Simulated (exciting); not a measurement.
# CoGe2 (P4/mmm) in exciting: single point with PBEsol+TS

Aim: the single point of CoGe2 with PBEsol+TS.

Program: exciting sodium. These are calculated values, not measurements. Logs are shortened: lines on timing, memory, paths and dates and some standing lists are left out, and cuts for length are marked.

### Step 1. The crystal as given

Symmetry: P4/mmm, No. 123, tetragonal system. The conventional cell has a = 4.137 Å, b = 4.137 Å, c = 2.728 Å, α = 90.00°, β = 90.00°, γ = 90.00°. Co (site symmetry 4/mmm) is surrounded by 8 Ge at 2.48 Å and 2 Co at 2.73 Å. Around Ge (site symmetry mmm) lie 4 Co at 2.48 Å and 2 Ge at 2.73 Å.

The cell was built by a generator and needn't be a form met in nature.

### Step 2. Single point, PBEsol+TS, collinear spin, ferromagnetic start

The input, input.xml:

```xml
<input>
  <title>CoGe2</title>
  <structure speciespath="./" tshift="false">
    <crystal scale="7.8183826982">
      <basevect>0.999999999999 0.000000000000 0.000000000000</basevect>
      <basevect>0.000000000000 0.999999999999 0.000000000000</basevect>
      <basevect>0.000000000000 0.000000000000 0.659404659783</basevect>
    </crystal>
    <species speciesfile="Co.xml" rmt="2">
      <atom coord="0.000000000000 0.000000000000 0.000000000000" bfcmt="0 0 -8"/>
    </species>
    <species speciesfile="Ge.xml" rmt="2">
      <atom coord="0.500000000000 0.000000000000 0.500000000000" bfcmt="0 0 0"/>
      <atom coord="0.000000000000 0.500000000000 0.500000000000" bfcmt="0 0 0"/>
    </species>
  </structure>
  <groundstate do="fromscratch" ngridk="3 3 5" rgkmax="9" gmaxvr="14" lmaxapw="10" lmaxmat="10" lmaxvr="8" xctype="GGA_PBE_SOL" stype="Gaussian" swidth="0.00099958" nempty="28" ValenceRelativity="iora*" epsengy="1e-05" epspot="1e-05" maxscl="90" tforce="true" outputlevel="normal" vdWcorrection="TSvdW">
    <spin reducebf="0.5"/>
  </groundstate>
  <properties>
    <TSvdW/>
  </properties>
</input>
```

Potentials or basis: all-electron LAPW+lo, shipped species files, valence relativity iora*.

Run with:

```console
> OMP_NUM_THREADS=1 exciting_smp
```

INFO.OUT:

```text
================================================================================
EXCITING SODIUM started
[... 10 lines left out ...]

 Lattice vectors (cartesian) :
      7.8183826982      0.0000000000      0.0000000000
      0.0000000000      7.8183826982      0.0000000000
      0.0000000000      0.0000000000      5.1554779832

 Reciprocal lattice vectors (cartesian) :
      0.8036425882      0.0000000000      0.0000000000
      0.0000000000      0.8036425882      0.0000000000
      0.0000000000      0.0000000000      1.2187396256

 Unit cell volume                           :     315.1394595476
 Brillouin zone volume                      :       0.7871125177

 Species :    1 (Co)
     parameters loaded from                 :    Co.xml
     name                                   :    cobalt
     nuclear charge                         :     -27.00000000
     electronic charge                      :      27.00000000
     atomic mass                            :  107428.65170000
     muffin-tin radius                      :       2.00000000
     # of radial points in muffin-tin       :     350

     atomic positions (lattice) :
       1 :   0.00000000  0.00000000  0.00000000

     magnetic fields (cartesian) :
       1 :   0.00000000  0.00000000 -8.00000000

 Species :    2 (Ge)
     parameters loaded from                 :    Ge.xml
     name                                   :    germanium
     nuclear charge                         :     -32.00000000
     electronic charge                      :      32.00000000
     atomic mass                            :  132359.93290000
     muffin-tin radius                      :       2.00000000
     # of radial points in muffin-tin       :     350

     atomic positions (lattice) :
       1 :   0.50000000  0.00000000  0.50000000
       2 :   0.00000000  0.50000000  0.50000000

     magnetic fields (cartesian) :
       1 :   0.00000000  0.00000000  0.00000000
       2 :   0.00000000  0.00000000  0.00000000

[... 456 lines left out ...]

++++++++++++++++++++++++++++++++++++++++++++++++++++++++++++++++++++++++++++++++
[... 21 further cycles ...]
+ SCF iteration number :   32                                                  +
++++++++++++++++++++++++++++++++++++++++++++++++++++++++++++++++++++++++++++++++
 Total energy                               :     -5587.38909474
 _______________________________________________________________
 Fermi energy                               :         0.31381967
 Kinetic energy                             :      5695.79525236
 Coulomb energy                             :    -11068.24389116
 Exchange energy                            :      -209.89455758
 Correlation energy                         :        -5.04589836
 No external B-field energy in total energy
[... 384 lines left out ...]
 RMS change in effective potential (target) :  0.688731E-08  ( 0.100000E-04)
 Absolute change in total energy   (target) :  0.273800E-05  ( 0.100000E-04)
 Charge distance                   (target) :  0.344782E-08  ( 0.100000E-04)
 Abs. change in max-nonIBS-force   (target) :   0.00000      ( 0.500000E-04)

++++++++++++++++++++++++++++++++++++++++++++++++++++++++++++++++++++++++++++++++
| Convergency criteria checked for the last 2 iterations                       +
| Convergence targets achieved. Performing final SCF iteration                 +
++++++++++++++++++++++++++++++++++++++++++++++++++++++++++++++++++++++++++++++++
 Total energy                               :     -5587.44665728
 _______________________________________________________________
 Fermi energy                               :         0.31381306
 Kinetic energy                             :      5695.79230494
 Coulomb energy                             :    -11068.24666170
 Exchange energy                            :      -209.89485248
 Correlation energy                         :        -5.04590139
 No external B-field energy in total energy
 TS-vdW dispersion correction               :        -0.05154664

 DOS at Fermi energy (states/Ha/cell)       :        73.02469805

 Electron charges :
     core                                   :        48.00000000
     core leakage                           :         0.01013448
     valence                                :        43.00000000
     interstitial                           :         6.62593448
     charge in muffin-tin spheres :
                  atom     1    Co          :        25.37287297
                  atom     2    Ge          :        29.50059628
                  atom     3    Ge          :        29.50059628
     total charge in muffin-tins            :        84.37406552
     total charge                           :        91.00000000

 Moments :
     interstitial                           :         0.06624573
     moment in muffin-tin spheres :
                  atom     1    Co          :         0.42475549
                  atom     2    Ge          :         0.01660968
                  atom     3    Ge          :         0.01660968
     total moment in muffin-tins            :         0.45797484
     total moment                           :         0.52422057

++++++++++++++++++++++++++++++++++++++++++++++++++++++++++++++++++++++++++++++++
+ Self-consistent loop stopped                                                 +
++++++++++++++++++++++++++++++++++++++++++++++++++++++++++++++++++++++++++++++++
 STATE.OUT is written

--------------------------------------------------------------------------------
- Writing atomic positions and forces                                          -
--------------------------------------------------------------------------------

 Atomic positions (lattice) :
 atom     1  Co  :     0.00000000    0.00000000    0.00000000
 atom     2  Ge  :     0.50000000    0.00000000    0.50000000
 atom     3  Ge  :     0.00000000    0.50000000    0.50000000

 Total atomic forces including IBS (cartesian) :
 atom     1  Co  :    -0.00000000    0.00000000    0.00000000
 atom     2  Ge  :     0.00000000    0.00000000    0.00000000
 atom     3  Ge  :    -0.00000000    0.00000000   -0.00000000

 Atomic force components including IBS (cartesian) :
 atom     1  Co  :    -0.00000000    0.00000000    0.00000000   HF force
                 :     0.00000000   -0.00000000    0.00000000   core correction
                 :     0.00000000    0.00000000    0.00000000   IBS correction
                 :    -0.00000000   -0.00000000   -0.00000000   TS-vdW force
 atom     2  Ge  :     0.00000000    0.00000000    0.00000000   HF force
                 :     0.00000000   -0.00000000    0.00000000   core correction
                 :    -0.00000000    0.00000000    0.00000000   IBS correction
                 :     0.00000000   -0.00000000   -0.00000000   TS-vdW force
 atom     3  Ge  :    -0.00000000    0.00000000    0.00000000   HF force
                 :    -0.00000000    0.00000000    0.00000000   core correction
                 :     0.00000000    0.00000000    0.00000000   IBS correction
                 :     0.00000000    0.00000000   -0.00000000   TS-vdW force

********************************************************************************
[... 7 lines left out ...]
| EXCITING SODIUM stopped                                                      =
================================================================================
```

Wall time 5.8 min (1 thread of Arm Neoverse V1, shared host); peak memory 0.2 GiB.

What came out:

- Free energy: -152042.1701 eV
- Band gap on the k mesh: none (metal or under the smearing width)
- Net moment: 0.52 μB per cell
- Site moments: Co +0.42; Ge +0.02 μB
- All electrons inside the program's atomic spheres: Co 25.37; Ge 29.50 (radii Co 2.0, Ge 2.0 bohr)
- Dispersion energy per atom: -0.468 eV

Levels at points of the mesh, in eV from the Fermi level:
Spin up:
```csv
k point,band 20,band 21,band 22,band 23,band 24,band 25
"(0.00, 0.00, 0.00)",-1.25,-1.25,-0.05,2.16,3.49,3.49
```
Spin down:
```tsv
k point	band 19	band 20	band 21	band 22	band 23	band 24
(0.00, 0.00, 0.00)	-1.52	-0.87	-0.87	0.40	2.34	3.54
```

Caveat: the k mesh is coarse (spacing up to 0.51 Å⁻¹), so the values aren't converged.
